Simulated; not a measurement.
# What DFT gives for Si2Ni6B

```xyz
9
Lattice="2.9737 0.0000 0.0000 0.0883 -6.1693 0.0000 0.0000 0.0000 13.2395" Properties=species:S:1:pos:R:3 pbc="T T T"
B     1.5175   -4.8979    2.3909
Si    2.7676   -1.6089    4.4342
Si    2.9536   -1.5761    0.9805
Ni    1.5132   -5.7570    0.4644
Ni    1.5322   -5.8460    4.7718
Ni    1.4617   -2.3596    2.7138
Ni    2.8928   -4.1082    3.8379
Ni    2.9308   -3.9123    1.4179
Ni    2.9517   -6.0449    2.6140
```

Single point with r2SCAN, no spin polarisation. Cutoff 500 eV, PAW datasets, 6×3×1 Γ-centred k mesh, fermi-dirac filling (width 0.0343 eV).

Where is the largest force?

The largest is on Ni9: 3.09 eV/Å, components (0.73, -3.01, -0.02). It makes 142° with the line to a nearest neighbour, B1 at 1.85 Å, pointing away from it.

Is it stable against the elements?

0.32 eV an atom against the elements' usual phases (free molecules for gases, crystals otherwise, with no correction for O₂ or N₂), so at this geometry it isn't bound against them. Relaxing would lower it.

What happens at the Fermi level?

It is a metal, with about 8.1 states/eV a cell as the mean within 0.25 eV of the Fermi level, mostly Ni d (74 %) and Si p (12 %).

Origin: a slab in vacuum, so it need not be a known compound. Caveats: the exchange-correlation potential is rough where the density is thin; no spin polarisation, so a magnetic state may lie lower; the k mesh is coarse if the cell is a metal; atoms or cell far from equilibrium; stress is the mean over slab and vacuum.

Run time: the run behind this (9 atoms in its input) took 69 s of wall time on 2 threads (processor not recorded). Command: `dft run input.yaml --threads 2 --pin off --max-ram 2560MiB --backend cpu --events-out ev --progress --plain --runs-dir out`. The program was a development build.
